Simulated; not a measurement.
Crystal: WC.

```
W C
1.0
     1.64035   -2.11804    0.00000
     1.64035    2.11804    0.00000
     0.00000    0.00000    4.30942
W C
1 1
Direct
  0.50000 0.50000 0.50000
  0.00000 0.00000 0.00000
```

The cell was built by a generator and needn't be a form met in nature.

| Item | Value |
| --- | --- |
| Program | unnamed code |
| Task | relaxation of cell and atoms |
| Functional | PBEsol0 |
| Potentials or basis | built-in PAW |
| Cutoff | 420 eV (not typed: the program's choice for these potentials) |
| k mesh | 5 × 5 × 3 |
| Occupations | fermi-dirac, width 0.05 eV |
| Spin | no spin polarisation |

At the start: volume 14.97 Å³/atom.

Task: How do energy, volume and symmetry change on relaxing?

Result: It ends after 18 steps and the volume is 10.92 Å³/atom (-27.0 %); space group Cmmm (No. 65, to 0.05 Å).

The path:
| step | energy change (eV) | largest force (eV/Å) | volume (Å³) |
| --- | --- | --- | --- |
| 1 | 0.0000 | 0.0000 | 29.94 |
| 2 | -0.9695 | 0.0000 | 27.56 |
| 3 | -1.8877 | 0.0000 | 25.32 |
| 4 | -2.6890 | 0.0000 | 23.37 |
| 5 | -3.4135 | 0.0000 | 21.98 |
| 6 | -3.9445 | 0.0000 | 21.15 |
| 7 | -4.1492 | 0.0000 | 21.56 |
| 8 | -4.4395 | 0.0000 | 22.17 |
| 9 | -4.4842 | 0.0000 | 21.34 |
| 10 | -4.5185 | 0.0000 | 22.14 |
| 11 | -4.5446 | 0.0000 | 21.86 |
| 12 | -4.5461 | 0.0000 | 21.80 |
| 13 | -4.5463 | 0.0000 | 21.81 |
| 14 | -4.5464 | 0.0000 | 21.82 |
| 15 | -4.5464 | 0.0000 | 21.82 |
| 16 | -4.5482 | 0.0000 | 21.82 |
| 17 | -4.5482 | 0.0000 | 21.84 |
| 18 | -4.5483 | 0.0000 | 21.84 |

Final structure:
```cif
data_structure
_symmetry_space_group_name_H-M 'P 1'
_symmetry_Int_Tables_number 1
_cell_length_a 2.8818
_cell_length_b 2.8818
_cell_length_c 2.9450
_cell_angle_alpha 90.000
_cell_angle_beta 90.000
_cell_angle_gamma 116.724
_cell_volume 21.84
loop_
_atom_site_label
_atom_site_type_symbol
_atom_site_fract_x
_atom_site_fract_y
_atom_site_fract_z
_atom_site_occupancy
W1 W 0.50000 0.50000 0.50000 1
C1 C 0.00000 0.00000 0.00000 1
```

Caveat: the k mesh is coarse (spacing up to 0.49 Å⁻¹), so the values aren't converged, least of all with exact exchange; the volume moved by over 15 %; the plane-wave basis is chosen anew once the cell has moved, so the energies of steps on either side of that aren't comparable; the PAW data sets come from PBE, with cores solved anew for the run's functional, which leaves a small shift of forces and pressure.

Timing: the PBEsol0 cell relaxation behind this (2 atoms in its input) needed 1.8 min of wall time on one NVIDIA H100 GPU, with 2 threads of AMD EPYC 7R13 (Zen 3). The host was shared with other jobs. The program was a development build.
